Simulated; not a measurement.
Theory: DFT PBE, scalar-relativistic, plane waves, PAW. All cells share a 420 eV cutoff and Γ-centred k meshes spaced at most about 0.3 Å⁻¹ (about 0.25 or finer for metals, 2π included). No spin polarisation.

These are static total energies at zero pressure.

Two relaxed structures of TaGe₃W₂:

A. Space group P4/mmm (No. 123), tetragonal, a = 3.436 Å, c = 8.454 Å. Ta has 2 Ge at 2.72 Å, 8 W at 2.92 Å and 4 Ta at 3.44 Å; Ge on a site of symmetry 4mm has 4 W at 2.66 Å, 1 Ta at 2.72 Å, 5 Ge at 2.86–3.02 Å and 4 Ge at 3.44 Å; around Ge on a site of symmetry 4/mmm lie 2 W at 2.60 Å and 8 Ge at 2.86 Å; W has 5 Ge at 2.60–2.66 Å and 4 Ta at 2.92 Å.

B. Space group P4/mmm (No. 123), tetragonal, a = 3.154 Å, c = 9.539 Å. Around Ta lie 8 Ge at 2.82 Å, 4 Ta at 3.15 Å and 2 W at 3.20 Å; Ge on a site of symmetry 4mm has 4 W at 2.68 Å, 4 Ta at 2.82 Å, 5 Ge at 3.04–3.15 Å and 1 Ge at 3.45 Å; Ge on a site of symmetry 4/mmm is surrounded by 8 W at 2.73 Å and 6 Ge at 3.04–3.15 Å; W is surrounded by 8 Ge at 2.68–2.73 Å, 5 W at 3.13–3.15 Å and 1 Ta at 3.20 Å.

Question: Which form is favoured at zero pressure, and by what margin per atom?

Answer: A is lower, by 91 meV/atom. A has space group P4/mmm (No. 123), 16.6 Å³/atom and no gap on its mesh; B has space group P4/mmm (No. 123), 15.8 Å³/atom and no gap. Counting Ge atoms around Ta and W (those within 1.25 times the shortest such distance or 1.15 times the sum of covalent radii, 1.27 where that leaves under three), A has Ta 2, W 5 and B has Ta 8, W 8. The lower one is the more open, so pressure narrows the difference. Even the lower one lies +0.17 eV/atom against the reference forms of the elements (uncorrected), so neither is stable at this level. Both come from invented guesses. The lowest form computed isn't among them: it has space group P6_3/mcm (No. 193), 16.3 Å³/atom and lies 56 meV/atom below the best shown.

These runs have no spin–orbit coupling, which can matter for Ta and W. Cells relaxed within their symmetry can be saddle points. Some candidate types were left out of the draw beforehand, so a known form may be missing.
